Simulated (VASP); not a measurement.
# W2Se (Fm-3m) in VASP: further runs

Runs on W2Se. Level: r2SCAN. Tasks: single point.

Program: VASP 6.6.1. These are calculated values, not measurements. Logs are shortened: lines on timing, memory, paths and dates and some standing lists are left out, and cuts for length are marked.

### 1 The crystal as given

It takes space group Fm-3m (No. 225, cubic). Conventional cell: a = 6.921 Å, b = 6.921 Å, c = 6.921 Å, α = 90.00°, β = 90.00°, γ = 90.00°. W (site symmetry -43m) is surrounded by 4 Se at 3.00 Å. Se (site symmetry m-3m) is surrounded by 8 W at 3.00 Å.

The cell was built by a generator and needn't be a form met in nature.

### 2 Single point, r2SCAN

POSCAR reads:

```
W2Se
1.0
    0.0000000000      3.4604430000      3.4604430000
    3.4604430000      0.0000000000      3.4604430000
    3.4604430000      3.4604430000      0.0000000000
W Se
2 1
Direct
    0.2500000000      0.2500000000      0.2500000000
    0.7500000000      0.7500000000      0.7500000000
    0.0000000000      0.0000000000      0.0000000000
```

INCAR.step1 reads:

```
ALGO = Normal ; EDIFF = 1E-4
ENCUT = 520 ; GGA = PE
ISMEAR = -1 ; LASPH = T
LCHARG = F ; LREAL = F
LWAVE = T ; NBANDS = 24
NELM = 60 ; PREC = Accurate
SIGMA = 0.0338
```

INCAR.step2 reads:

```
ALGO = Normal ; EDIFF = 1E-6
ENCUT = 520 ; ISIF = 2
ISMEAR = -1 ; ISTART = 1
LASPH = T ; LCHARG = F
LMIXTAU = T ; LREAL = F
LWAVE = F ; METAGGA = R2SCAN
NBANDS = 24 ; NELM = 60
PREC = Accurate ; SIGMA = 0.0338
```

KPOINTS reads:

```
k-points
0
Gamma
  5 5 5
```

Potentials or basis: VASP PAW PBE potentials, release 64 (W_sv, Se).

On the command line:

```
cat potpaw_PBE.64/W_sv/POTCAR potpaw_PBE.64/Se/POTCAR > POTCAR
cp INCAR.step1 INCAR
mpirun -np 1 vasp_std > vasp.out
cp INCAR.step2 INCAR
mpirun -np 1 vasp_std > vasp.out
```

OUTCAR:

```text
EDIFF = 1E-6
   ENCUT = 520
   ISIF = 2
   ISMEAR = -1
   ISTART = 1
   LASPH = T
   LREAL = F
   METAGGA = R2SCAN
   NELM = 60
   PREC = Accurate

 ion  position               nearest neighbor table
   1  0.250  0.250  0.250-   3 3.00   3 3.00   3 3.00   3 3.00   2 3.46   2 3.46   2 3.46   2 3.46
                             2 3.46   2 3.46
   2  0.750  0.750  0.750-   3 3.00   3 3.00   3 3.00   3 3.00   1 3.46   1 3.46   1 3.46   1 3.46
                             1 3.46   1 3.46
   3  0.000  0.000  0.000-   1 3.00   2 3.00   2 3.00   2 3.00   2 3.00   1 3.00   1 3.00   1 3.00

  LATTYP: Found a face centered cubic cell.
 ALAT       =     6.9208860000

  Lattice vectors:

 A1 = (   0.0000000000,   3.4604430000,   3.4604430000)
 A2 = (   3.4604430000,   0.0000000000,   3.4604430000)
 A3 = (   3.4604430000,   3.4604430000,   0.0000000000)

Analysis of symmetry for initial positions (statically):
=====================================================================
 Subroutine PRICEL returns:
 Original cell was already a primitive cell.

 Routine SETGRP: Setting up the symmetry group for a
 face centered cubic supercell.

 Subroutine GETGRP returns: Found 48 space group operations
 (whereof 48 operations were pure point group operations)
 out of a pool of 48 trial point group operations.

The static configuration has the point symmetry O_h .

Analysis of symmetry for dynamics (positions and initial velocities):
=====================================================================
 Subroutine PRICEL returns:
 Original cell was already a primitive cell.

 Routine SETGRP: Setting up the symmetry group for a
 face centered cubic supercell.

 Subroutine GETGRP returns: Found 48 space group operations
 (whereof 48 operations were pure point group operations)
 out of a pool of 48 trial point group operations.

The dynamic configuration has the point symmetry O_h .

 Subroutine INISYM returns: Found 48 space group operations
 (whereof 48 operations are pure point group operations),
 and found     1 'primitive' translations

----------------------------------------------------------------------------------------

                                     Primitive cell
[... 71 lines left out ...]
   ICHARG =      0    charge: 1-file 2-atom 10-const
   ISPIN  =      1    spin polarized calculation?
   LNONCOLLINEAR =      F non collinear calculations
   LSORBIT =      F    spin-orbit coupling
   LASPH  =      T    aspherical Exc in radial PAW
   ENCUT  =  520.0 eV  38.22 Ry    6.18 a.u.   9.10  9.10  9.10*2*pi/ulx,y,z
   NELM   =     60;   NELMIN=  2; NELMDL=  0     # of ELM steps
   EDIFF  = 0.1E-05   stopping-criterion for ELM
   LREAL  =      F    real-space projection
   EDIFFG = 0.1E-04   stopping-criterion for IOM
   NSW    =      0    number of steps for IOM
   IBRION =     -1    ionic relax: 0-MD 1-quasi-New 2-CG
   NFREE  =      0    steps in history (QN), initial steepest desc. (CG)
   ISIF   =      2    stress and relaxation
   ISYM   =      2    0-nonsym 1-usesym 2-fastsym
   POTIM  = 0.5000    time-step for ionic-motion
   TEBEG  =    0.0;   TEEND  =   0.0 temperature during run
   PSTRESS=    0.0 pullay stress
   NELECT =      34.0000    total number of electrons
   NUPDOWN=      -1.0000    fix difference up-down
   EMIN   =  10.00;   EMAX   =-10.00  energy-range for DOS
   EFERMI =   0.00;   METHOD = LEGACY
   ISMEAR =    -1;   SIGMA  =   0.03  broadening in eV -4-tet -1-fermi 0-gaus
   EFERMI_NEDOS =   21; number of points for ismear=-14 and -15
   IALGO  =     38    algorithm
   IMIX   =      4    mixing-type and parameters
     AMIX     =   0.40;   BMIX     =  1.00
     AMIX_MAG =   1.60;   BMIX_MAG =  1.00
  volume/ion in A,a.u.               =      27.63       186.42
  Fermi-wavevector in a.u.,A,eV,Ry     =   1.216446  2.298749 20.133091  1.479740
  Thomas-Fermi vector in A             =   2.351799
   LORBIT       =      0    0 simple, 1 ext, 2 COOP (PROOUT), +10 PAW based schemes
   METAGGA = R2SCAN    functional components
   LHFCALC =     F    Hartree Fock is set to
   AEXX    =    0.0000 exact exchange contribution
   IVDW    =     0    specifies the selected vdW correction
   LEPSILON=     F    determine dielectric tensor
   LRPA    =     F    only Hartree local field effects (RPA)
 non-spin polarized calculation
  energy-cutoff  :      520.00
  volume of cell :       82.88
 maximum number of plane-waves:      2251
   NGX = 19   NGY = 19   NGZ = 19

 number of electron      34.0000002 magnetization

 Free energy of the ion-electron system (eV)
  ---------------------------------------------------
  ext. energy  EPLUGINS =         0.00000000
  ---------------------------------------------------
  free energy    TOTEN  =      -108.18308277 eV

  energy without entropy =     -108.16801840  energy(sigma->0) =     -108.17555058

 E-fermi :   4.5883     XC(G=0): -10.7505

 val. band max:        4.5352594369   @ k =   0.4000   0.0000   0.0000
 cond. band min:       4.6551688774   @ k =   0.2000   0.0000   0.0000
 fundamental gap:      0.1199094405
 Fermi energy:         4.5882864459

 k-point     1 :       0.0000    0.0000    0.0000
  band No.  band energies     occupation
      1     -72.1788      2.00000
      2     -72.1714      2.00000
      3     -35.6508      2.00000
      4     -35.6508      2.00000
      5     -35.6508      2.00000
      6     -35.5841      2.00000
[... 259 lines left out ...]
     23       6.5897      0.00000
     24       8.1894      0.00000

------------------------ aborting loop because EDIFF is reached ----------------------------------------

  FORCE on cell =-STRESS in cart. coord.  units (eV):
  Direction    XX          YY          ZZ          XY          YZ          ZX
  --------------------------------------------------------------------------------------
  -------------------------------------------------------------------------------------
  Total      -16.2347222    -16.2347222    -16.2347222      0.0000000      0.0000000     -0.0000000
  in kB     -313.8559362   -313.8559362   -313.8559362      0.0000000      0.0000000     -0.0000000
  external PRESSURE =    -313.8559362 kB  Pullay stress =       0.0000000 kB

 VOLUME and BASIS-vectors are now :
 -----------------------------------------------------------------------------
  energy-cutoff  :      520.00
  volume of cell :       82.88
      direct lattice vectors                 reciprocal lattice vectors
     0.000000000  3.460443000  3.460443000    -0.144490171  0.144490171  0.144490171
     3.460443000  0.000000000  3.460443000     0.144490171 -0.144490171  0.144490171
     3.460443000  3.460443000  0.000000000     0.144490171  0.144490171 -0.144490171

 POSITION                                       TOTAL-FORCE (eV/Angst)
 -----------------------------------------------------------------------------------
      1.73022      1.73022      1.73022         0.000000      0.000000      0.000000
      5.19066      5.19066      5.19066        -0.000000     -0.000000     -0.000000
      0.00000      0.00000      0.00000        -0.000000      0.000000     -0.000000
 -----------------------------------------------------------------------------------
    total drift:                                0.000000      0.000000      0.000000

  FREE ENERGIE OF THE ION-ELECTRON SYSTEM (eV)
  ---------------------------------------------------
  free  energy   TOTEN  =      -108.1830827701 eV

  energy  without entropy=     -108.1680183974  energy(sigma->0) =     -108.17555058
```

OUTCAR.step1:

```text
EDIFF = 1E-4
   ENCUT = 520
   GGA = PE
   ISMEAR = -1
   LASPH = T
[... 479 lines left out ...]
      1.73022      1.73022      1.73022        -0.000000     -0.000000      0.000000
      5.19066      5.19066      5.19066         0.000000      0.000000     -0.000000
      0.00000      0.00000      0.00000        -0.000000      0.000000      0.000000
 -----------------------------------------------------------------------------------
    total drift:                                0.000000      0.000000      0.000000

  FREE ENERGIE OF THE ION-ELECTRON SYSTEM (eV)
  ---------------------------------------------------
  free  energy   TOTEN  =       -21.4219234446 eV

  energy  without entropy=      -21.3950776959  energy(sigma->0) =      -21.40850057
```

It took 86 s on 1 thread of Intel Xeon Platinum 8559C (Emerald Rapids), shared host; peak memory 0.21 GiB.

Results:

| Quantity | Value |
| --- | --- |
| Free energy | -108.1831 eV |
| Pressure | -31.4 GPa |
| Band gap on the k mesh | none (metal or under the smearing width) |

Caveat: the pressure on the cell as given is tens of GPa; the PAW data sets were made with another functional, which shifts forces and pressure a little. Spin-orbit coupling is left out, which matters for the levels of W.

### 3 Single point, r2SCAN

POSCAR is that of step 2.

INCAR.step1 reads:

```
SYSTEM = W2Se
PREC = Accurate ; ENCUT = 520
ISMEAR = -1 ; SIGMA = 0.0338
LREAL = .FALSE. ; LASPH = .TRUE.
NELM = 80 ; NBANDS = 24
GGA = PE ; ALGO = Normal
EDIFF = 1E-4 ; LWAVE = .TRUE.
LCHARG = .FALSE.
```

INCAR.step2 reads:

```
SYSTEM = W2Se
PREC = Accurate ; ENCUT = 520
EDIFF = 1E-6 ; ISMEAR = -1
SIGMA = 0.0338 ; LREAL = .FALSE.
LASPH = .TRUE. ; NELM = 80
ALGO = Normal ; ISIF = 2
LWAVE = .FALSE. ; LCHARG = .FALSE.
METAGGA = R2SCAN ; LMIXTAU = .TRUE.
NBANDS = 24 ; ISTART = 1
```

KPOINTS reads:

```
regular mesh
0
G
  8 8 8
  0 0 0
```

Potentials or basis: VASP PAW PBE potentials, release 64 (W_sv, Se).

On the command line:

```
cat potpaw_PBE.64/W_sv/POTCAR potpaw_PBE.64/Se/POTCAR > POTCAR
cp INCAR.step1 INCAR
mpirun -np 1 vasp_std > vasp.out
cp INCAR.step2 INCAR
mpirun -np 1 vasp_std > vasp.out
```

OUTCAR:

```text
SYSTEM = W2Se
   PREC = Accurate
   ENCUT = 520
   EDIFF = 1E-6
   ISMEAR = -1
   LREAL = .FALSE.
   LASPH = .TRUE.
   NELM = 80
   ISIF = 2
   METAGGA = R2SCAN
   ISTART = 1

 ion  position               nearest neighbor table
   1  0.250  0.250  0.250-   3 3.00   3 3.00   3 3.00   3 3.00   2 3.46   2 3.46   2 3.46   2 3.46
                             2 3.46   2 3.46
   2  0.750  0.750  0.750-   3 3.00   3 3.00   3 3.00   3 3.00   1 3.46   1 3.46   1 3.46   1 3.46
                             1 3.46   1 3.46
   3  0.000  0.000  0.000-   1 3.00   2 3.00   2 3.00   2 3.00   2 3.00   1 3.00   1 3.00   1 3.00

[... 846 lines left out ...]
  --------------------------------------------------------------------------------------
  -------------------------------------------------------------------------------------
  Total      -16.0934787    -16.0934787    -16.0934787      0.0000000     -0.0000000      0.0000000
  in kB     -311.1253620   -311.1253620   -311.1253620      0.0000000     -0.0000000      0.0000000
  external PRESSURE =    -311.1253620 kB  Pullay stress =       0.0000000 kB

 VOLUME and BASIS-vectors are now :
 -----------------------------------------------------------------------------
  energy-cutoff  :      520.00
  volume of cell :       82.88
      direct lattice vectors                 reciprocal lattice vectors
     0.000000000  3.460443000  3.460443000    -0.144490171  0.144490171  0.144490171
     3.460443000  0.000000000  3.460443000     0.144490171 -0.144490171  0.144490171
     3.460443000  3.460443000  0.000000000     0.144490171  0.144490171 -0.144490171

 POSITION                                       TOTAL-FORCE (eV/Angst)
 -----------------------------------------------------------------------------------
      1.73022      1.73022      1.73022         0.000000      0.000000      0.000000
      5.19066      5.19066      5.19066        -0.000000     -0.000000     -0.000000
      0.00000      0.00000      0.00000         0.000000      0.000000      0.000000
 -----------------------------------------------------------------------------------
    total drift:                                0.000000      0.000000      0.000000

  FREE ENERGIE OF THE ION-ELECTRON SYSTEM (eV)
  ---------------------------------------------------
  free  energy   TOTEN  =      -108.1705676400 eV

  energy  without entropy=     -108.1465617294  energy(sigma->0) =     -108.15856468
```

Wall time 2.7 min (1 thread of Intel Xeon Platinum 8559C (Emerald Rapids), shared host); peak memory 0.24 GiB.

What came out:

```yaml
Free_energy: -108.1706 eV
Pressure: -31.1 GPa
Band_gap_on_the_k_mesh: none (metal or under the smearing width)
```

Caveat: the pressure on the cell as given is tens of GPa; the PAW data sets were made with another functional, which shifts forces and pressure a little. The run has no spin-orbit coupling, so splittings on W are missing.

### 4 Single point, r2SCAN

POSCAR is that of step 3.

INCAR.step1 reads:

```
PREC     = Accurate       # precision mode
ENCUT    = 520            # plane-wave cutoff, eV
ISMEAR   = -1             # smearing method
SIGMA    = 0.0338         # smearing width, eV
LREAL    = False          # projectors in reciprocal space
LASPH    = True           # aspherical terms in the spheres
NELM     = 80             # most SCF steps
NBANDS   = 24             # bands
GGA      = PE             # functional
ALGO     = Normal         # electronic algorithm
EDIFF    = 1E-4           # SCF threshold, eV
LWAVE    = True           # write WAVECAR
LCHARG   = False          # write CHGCAR
```

INCAR.step2 reads:

```
PREC     = Accurate       # precision mode
ENCUT    = 520            # plane-wave cutoff, eV
EDIFF    = 1E-6           # SCF threshold, eV
ISMEAR   = -1             # smearing method
SIGMA    = 0.0338         # smearing width, eV
LREAL    = False          # projectors in reciprocal space
LASPH    = True           # aspherical terms in the spheres
NELM     = 80             # most SCF steps
ALGO     = Normal         # electronic algorithm
ISIF     = 2              # what is computed and relaxed
LWAVE    = False          # write WAVECAR
LCHARG   = False          # write CHGCAR
METAGGA  = R2SCAN         # meta-GGA
LMIXTAU  = True         
NBANDS   = 24             # bands
ISTART   = 1
```

KPOINTS reads:

```
regular mesh
0
Gamma
  5 5 5
```

On the command line:

```
cat potpaw_PBE.64/W_sv/POTCAR potpaw_PBE.64/Se/POTCAR > POTCAR
cp INCAR.step1 INCAR
mpirun -np 1 vasp_std > vasp.out
cp INCAR.step2 INCAR
mpirun -np 1 vasp_std > vasp.out
```

It took 89 s on 1 thread of Intel Xeon Platinum 8559C (Emerald Rapids), shared host; peak memory 0.21 GiB.

The run converged. Its results:

```
Free energy            : -108.1831 eV
Pressure               : -31.4 GPa
Band gap on the k mesh : none (metal or under the smearing width)
```

Levels at points of the mesh, in eV from the Fermi level:
```tsv
k point	band 13	band 14	band 15	band 16	band 17	band 18	band 19	band 20	band 21	band 22
(0.00, 0.00, 0.00)	-3.01	-2.31	-2.31	0.98	0.98	0.98	1.79	1.79	1.79	1.95
```

Caveat: the pressure on the cell as given is tens of GPa; the PAW data sets were made with another functional, which shifts forces and pressure a little.
